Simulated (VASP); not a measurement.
# AlN: GW band gap, scheme by scheme

AlN, F-43m (no. 216), 2 atoms in the cell. PBE, GW; PAW potentials Al_GW, N_GW (PBE set).

| GW scheme | Iterations | Frequency points | Quasiparticle gap on the mesh (eV) | Gap of the starting point on the mesh (eV) | Quasiparticle gap at the zone centre (eV) | Starting gap at the zone centre (eV) | Correction of the gap between the band edges on the mesh (eV) |
|---|---|---|---|---|---|---|---|
| G0W0 low-scaling | 1 | 12 | 4.64 | 3.29 | 5.78 | 4.18 | 1.35 |
| G0W0 | 1 | 96 | 4.68 | 3.29 | 5.81 | 4.18 | 1.39 |
| evGW | 4 | 96 | 5.41 | 3.29 | 6.58 | 4.18 | 2.12 |
| QSGW | 5 | 96 | 5.92 | 3.29 | 7.03 | 4.18 | 2.63 |

Limits: the gaps are those between levels on the mesh, so a band edge that lies off it isn't seen; rows 3, 4: the gap still moves in the last iteration.

## Input of the first row

INCAR.step1:
```
SYSTEM = AlN
PREC     = Accurate       ! precision mode
ENCUT    = 500            ! plane-wave cutoff, eV
ISMEAR   = 0              ! smearing method
SIGMA    = 0.05           ! smearing width, eV
LASPH    = .True.         ! aspherical terms in the spheres
LREAL    = .False.        ! projectors in reciprocal space
GGA      = PE             ! functional
ALGO     = Normal         ! electronic algorithm
EDIFF    = 1E-8           ! SCF threshold, eV
NELM     = 150            ! most SCF steps
LWAVE    = .True.         ! write WAVECAR
LCHARG   = .False.        ! write CHGCAR
KPAR     = 4             
```

INCAR.step2, as INCAR.step1 but for:
```
- ALGO = Normal
- NELM = 150
+ ALGO = Exact
+ NELM = 1
+ ISTART = 1
+ NBANDS = 136
+ LOPTICS = .True.
```

INCAR.step3:
```
SYSTEM = AlN
PREC     = Accurate       ! precision mode
ENCUT    = 500            ! plane-wave cutoff, eV
ISMEAR   = 0              ! smearing method
SIGMA    = 0.05           ! smearing width, eV
LASPH    = .True.         ! aspherical terms in the spheres
LREAL    = .False.        ! projectors in reciprocal space
GGA      = PE             ! functional
ALGO     = G0W0R          ! electronic algorithm
NBANDS   = 136            ! bands
NBANDSGW = 8            
ENCUTGW  = 200            ! cutoff of the response function
NOMEGA   = 12             ! frequency points
PRECFOCK = Fast         
ISTART   = 1            
LWAVE    = .False.        ! write WAVECAR
LCHARG   = .False.        ! write CHGCAR
MAXMEM   = 1800         
LFOCKSTD = .True.        
```

KPOINTS:
```
k-points
0
Gamma
  4 4 4
```

POSCAR:
```
AlN
1.0
    0.0000000000      2.1839935596      2.1839935596
    2.1839935596      0.0000000000      2.1839935596
    2.1839935596      2.1839935596      0.0000000000
Al N
1 1
Direct
    0.0000000000      0.0000000000      0.0000000000
    0.2500000000      0.2500000000      0.2500000000
```

Commands (each step's output is kept before the next begins):
```
cat potpaw_PBE.64/Al_GW/POTCAR potpaw_PBE.64/N_GW/POTCAR > POTCAR
cp INCAR.step1 INCAR
mpirun -np 4 vasp_std > vasp.out
cp INCAR.step2 INCAR
mpirun -np 4 vasp_std > vasp.out
cp INCAR.step3 INCAR
mpirun -np 4 vasp_std > vasp.out
```

Changes of the last row against the first:
```
(step 3)
- ALGO = G0W0R
- NBANDSGW = 8
- NOMEGA = 12
- MAXMEM = 1800
- LFOCKSTD = True
+ ALGO = QPGW
+ NBANDSGW = 14
+ NOMEGA = 96
+ NELMGW = 5
+ OMEGAMAX = 30
+ LOPTICS = True
+ LPEAD = True
+ KPAR = 4
```

VASP 6.6.1 took 348 s on 4 cores (Intel Xeon Platinum 8375C @ 2.90GHz (Ice Lake)), a shared host.
